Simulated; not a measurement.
## Computed properties of AlBP2 (ordering on zincblende)

All numbers come from a plane-wave code. (Calculated; spin-unpolarised; the phase may be known or hypothetical.)

The cell is an ordered 8-atom cell of AlBP2 on the zincblende lattice (I-42d); cell and atoms were relaxed with r2SCAN. It is tetragonal, I-42d (No. 122); conventional cell a = 5.088 Å, c = 9.703 Å, 15.70 Å³ an atom. B has 4 P at 2.01 Å; P has 2 B at 2.01 Å and 2 Al at 2.35 Å; Al has 4 P at 2.35 Å.

Relaxed lattice by functional, symmetry kept:
```json
{"functional": "PBE", "k mesh": "8×8×8", "a (Å)": "5.108", "c (Å)": "9.710", "volume (Å³/atom)": "15.83"}
{"functional": "r2SCAN", "k mesh": "6×6×6", "a (Å)": "5.088", "c (Å)": "9.703", "volume (Å³/atom)": "15.70"}
```

Band edges at fixed r2SCAN geometry:

| level | k mesh | gap (eV) | kind | edges | least direct gap (eV) |
| --- | --- | --- | --- | --- | --- |
| PBE | 8×8×8 | 0.88 | direct | Γ | 0.88 |
| r2SCAN | 8×8×8 | 1.13 | direct | Γ | 1.13 |
| HSE06 | 4×4×4 | 1.54 | direct | Γ | 1.54 |
| PBE0 | 4×4×4 | 2.21 | direct | Γ | 2.21 |

PBE: smearing of 0.02 eV; the others have fixed occupations.
Wave cutoffs: 420 eV, 500 eV (r2SCAN).

The HSE06 gap is direct at Γ: 1.54 eV. With r2SCAN, at Γ the top three valence levels group as 2+1 from the top, spread over 13 meV.

r2SCAN covers 39 % of the step from PBE to HSE06, while HSE06 needs about 7 times r2SCAN's rough cost (on a coarser mesh). Among these functionals the gap stays direct.

The splittings at Γ are without spin-orbit coupling, which regroups them where it is of like size.

Wall times with 8 atoms in the input: PBE band structure, 15 s; r2SCAN single point, 24 s; r2SCAN relaxation, 34 s; PBE relaxation, 62 s; PBE0 single point, 2.8 min; HSE06 single point, 3.7 min. They ran on 4 threads of Intel Xeon at 2.5 GHz (Skylake/Cascade Lake). Launch command: `dft run input.yaml --threads 4 --pin off --max-ram 6451MiB --backend cpu --events-out ev --progress --plain --runs-dir out`. Each time covers all that its run computed. The hosts were shared, and the program was a development build.
